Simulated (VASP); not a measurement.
In2SbAs:

```
CELL_PARAMETERS angstrom
0.00000 -3.18509 -3.18509
-3.18509 0.00000 -3.18509
3.18509 3.18509 -6.37017
ATOMIC_POSITIONS crystal
In 0.62500 0.62500 0.12500
In 0.12500 0.12500 0.62500
Sb 0.50000 0.50000 0.50000
As 0.00000 0.00000 0.00000
```

The cell comes from a database or a generator and needn't be the stable form of this composition.

```yaml
Program: VASP 6.6.1
Task: relaxation of cell and atoms
Functional: PBEsol
Potentials_or_basis: VASP PAW PBE potentials, release 64 (In_d, Sb, As)
Cutoff: 600 eV
k_mesh: 3 × 3 × 3
Occupations: gaussian, width 0.02 eV
Spin: no spin polarisation
```

At the start: pressure -0.3 GPa; volume 32.31 Å³/atom.

**Question.** How do energy, volume and symmetry change on relaxing?

**Answer.** Over 11 steps the energy falls by 31.0 meV/atom and the volume is 31.86 Å³/atom (-1.4 %); space group R3m (No. 160, to 0.05 Å).

The path:
| step | energy change (eV) | largest force (eV/Å) | pressure (GPa) | volume (Å³) |
| --- | --- | --- | --- | --- |
| 1 | 0.0000 | 0.9915 | -0.27 | 129.25 |
| 2 | -0.0796 | 0.6686 | -0.10 | 128.22 |
| 3 | -0.1016 | 0.5011 | 0.23 | 127.32 |
| 4 | -0.1208 | 0.1754 | -0.09 | 127.81 |
| 5 | -0.1211 | 0.1613 | -0.08 | 127.76 |
| 6 | -0.1231 | 0.0823 | 0.00 | 127.46 |
| 7 | -0.1236 | 0.0466 | 0.09 | 127.14 |
| 8 | -0.1236 | 0.0369 | 0.07 | 127.21 |
| 9 | -0.1237 | 0.0227 | -0.05 | 127.52 |
| 10 | -0.1238 | 0.0166 | 0.00 | 127.41 |
| 11 | -0.1238 | 0.0057 | -0.01 | 127.43 |

Final structure:
```cif
data_structure
_symmetry_space_group_name_H-M 'P 1'
_symmetry_Int_Tables_number 1
_cell_length_a 4.5212
_cell_length_b 4.5212
_cell_length_c 7.6572
_cell_angle_alpha 72.829
_cell_angle_beta 72.829
_cell_angle_gamma 60.000
_cell_volume 127.43
loop_
_atom_site_label
_atom_site_type_symbol
_atom_site_fract_x
_atom_site_fract_y
_atom_site_fract_z
_atom_site_occupancy
In1 In 0.63074 0.63074 0.10777 1
In2 In 0.12010 0.12010 0.63970 1
Sb1 Sb 0.50031 0.50031 0.49906 1
As1 As 0.99884 0.99884 0.00347 1
```

Caveat: the k mesh is coarse (spacing up to 0.55 Å⁻¹), so the values aren't converged; the PAW data sets were made with another functional, which shifts forces and pressure a little.

The PBEsol cell relaxation behind this (4 atoms in its input) took 3.1 min of wall time on one MPI rank of Intel Xeon Platinum 8259CL (Skylake/Cascade Lake). Launch command: `mpirun -np 1 vasp_std > vasp.out`. The host was shared with other jobs, which can slow a run.
